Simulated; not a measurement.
# What a change of settings does: TePd (FeSe-type layer)

First run: DFT, PBE, PAW with the program's default frozen-core files, scalar-relativistic.

Command: `dft run input.yaml --threads 2 --pin off --max-ram 5120MiB --backend cpu --events-out ev --progress --plain --runs-dir out` It took 56 s on 2 threads of Arm Neoverse N1 (shared host), peak memory 0.9 GiB.

```yaml
crystal:
  lattice:
    - [4.4376353636, 0.0, 0.0]
    - [0.0, 4.4376353636, 0.0]
    - [0.0, 0.0, 18.9015]
  atoms:
    - { symbol: Pd, position: [0.0, 0.0, 0.5] }
    - { symbol: Pd, position: [0.5, 0.5, 0.5] }
    - { symbol: Te, position: [0.0, 0.5, 0.5767540487] }
    - { symbol: Te, position: [0.5, 0.0, 0.4232459513] }
kpoints:
  mp_grid: { grid: [8, 8, 1] }
  band_path:
    path:
      - [0.0, 0.0, 0.0]
      - [0.0, 0.5, 0.0]
      - [0.5, 0.5, 0.0]
      - [0.0, 0.0, 0.0]
      - [0.0, 0.0, 0.5]
      - [0.0, 0.5, 0.5]
      - [0.5, 0.5, 0.5]
      - [0.0, 0.0, 0.5]
      - [0.0, 0.5, 0.0]
    npoints: 8
scf:
  occupations: { method: fermi_dirac, width: 0.05 }
hamiltonian:
  xc: pbe
  pseudopotentials: { kind: paw }
output:
  forces: true
  stress: true
  eigenvalues: true
  efg: { contact_densities: true }
  populations: true
  write_density: true
  write_potential: true
  elf: true
  volumetric_format: npy
efield:
  axis: 3
  amplitude: 0
  dipole_correction: true
```

The layer was relaxed from a prototype, whose stability wasn't tested.

It converges in 7 SCF iterations, work function 4.30 eV, cutoff 420 eV.

A second input differs as follows:

```diff
   occupations: { method: fermi_dirac, width: 0.05 }
+  max_iter: "yes please"
 hamiltonian:
   populations: true
-  write_density: true
-  write_potential: true
-  elf: true
-  volumetric_format: npy
 efield:
```

What is wrong with it, and what does the program do?

The change was made to test a value of the wrong type. The run is refused before any iteration. The log ends:
```
Error: YAML parse error: error: line 27 column 13: invalid u64
  --> <input>:27:13
   |
25 | scf:
26 |   occupations: { method: fermi_dirac, width: 0.05 }
27 |   max_iter: "yes please"
   |             ^ invalid u64
28 | hamiltonian:
29 |   xc: pbe
   |
```
